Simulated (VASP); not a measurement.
Input of a VASP 6.6.1 run:

The input INCAR:

```
  PREC = Accurate
  ENCUT = 520
  EDIFF = 1E-6
  ISMEAR = 0
  SIGMA = 0.03
  LREAL = False
  LASPH = True
  NELM = 80
  ALGO = Normal
  ISIF = 2
  LWAVE = False
  LCHARG = False
  GGA = PS
  NBANDS = 86
  ICORELEVEL = 1
  KPAR = 4
```

File KPOINTS:

```
Automatic mesh
0
Gamma
  4 4 4
```

Contents of POSCAR:

```
ZnCdTe2                                 
1.0
   -6.2824825572      6.2824825572      0.0000000000
   -6.2895660771     -0.0070835200      6.2735730335
    0.0070835200      6.2895660771      6.2735730335
  Zn              Cd              Te            
     4     4     8
Direct
     0.0006471227961247    0.9993528772038753    0.9993528772038753
     0.5006471227961247    0.9993528772038753    0.9993528772038753
     0.0001007797231793    0.5016753359782536    0.9981231045753806
     0.5001007797231793    0.9981231045753806    0.5016753359782536
     0.9999915320047889    0.9973482881604335    0.5026686478299957
     0.4999915320047889    0.5026686478299957    0.9973482881604335
     0.9984094136615370    0.5015905863384630    0.5015905863384630
     0.4984094136615371    0.5015905863384630    0.5015905863384630
     0.8649566363158028    0.8851950430035264    0.3648272890473821
     0.3850210316332888    0.8851950430035264    0.3648272890473821
     0.8805107128032233    0.3799889005625761    0.3589896738309843
     0.8703627710620552    0.8700047273125037    0.8892697305633862
     0.3805107128032233    0.3589896738309843    0.3799889005625761
     0.3703627710620551    0.8892697305633862    0.8700047273125037
     0.8850210316332889    0.3648272890473821    0.8851950430035264
     0.3649566363158027    0.3648272890473821    0.8851950430035264
```

File KPOINTS_OPT:

```
explicit points
6
Reciprocal
 0.0000000000  0.0000000000  0.0000000000 1
 0.3750000000  0.3750000000  0.7500000000 1
 0.5000000000  0.5000000000  0.5000000000 1
 0.6250000000  0.2500000000  0.6250000000 1
 0.5000000000  0.2500000000  0.7500000000 1
 0.5000000000  0.0000000000  0.5000000000 1
```

Potentials or basis: VASP PAW PBE potentials, release 64 (Zn, Cd, Te).

Run with:

```bash
$ cat potpaw_PBE.64/Zn/POTCAR potpaw_PBE.64/Cd/POTCAR potpaw_PBE.64/Te/POTCAR > POTCAR
$ mpirun -np 4 vasp_std > vasp.out
```

Problem. Estimate the band gap along the path.

Solution. 0.78 eV, direct.

Problem. Estimate the largest force.

Solution. 0.006 eV/Å.

Core levels (eV, on the scale of the bands):
```
atom                                                                                    levels
1 Zn                                    1s -9518.7, 2s -1152.2, 2p -997.8, 3s -123.1, 3p -77.3
2 Zn                                    1s -9518.7, 2s -1152.2, 2p -997.8, 3s -123.1, 3p -77.3
3 Zn                                    1s -9518.7, 2s -1152.2, 2p -997.8, 3s -123.1, 3p -77.3
4 Zn                                    1s -9518.7, 2s -1152.2, 2p -997.8, 3s -123.1, 3p -77.3
5 Cd  1s -26513.5, 2s -3930.7, 2p -3525.9, 3s -727.5, 3p -594.8, 3d -387.2, 4s -99.6, 4p -60.6
6 Cd  1s -26513.5, 2s -3930.7, 2p -3525.9, 3s -727.5, 3p -594.8, 3d -387.2, 4s -99.6, 4p -60.6
```

Caveat: the PAW data sets were made with another functional, which shifts forces and pressure a little; spin-orbit coupling is left out, which moves the levels of the heavy elements. As with any semilocal functional, this PBEsol gap is likely too small.

The PBEsol band structure behind this (16 atoms in its input) took 5.1 min of wall time on 4 MPI ranks of Intel Xeon 6975P-C (Granite Rapids). The host was shared, so the time is rough.
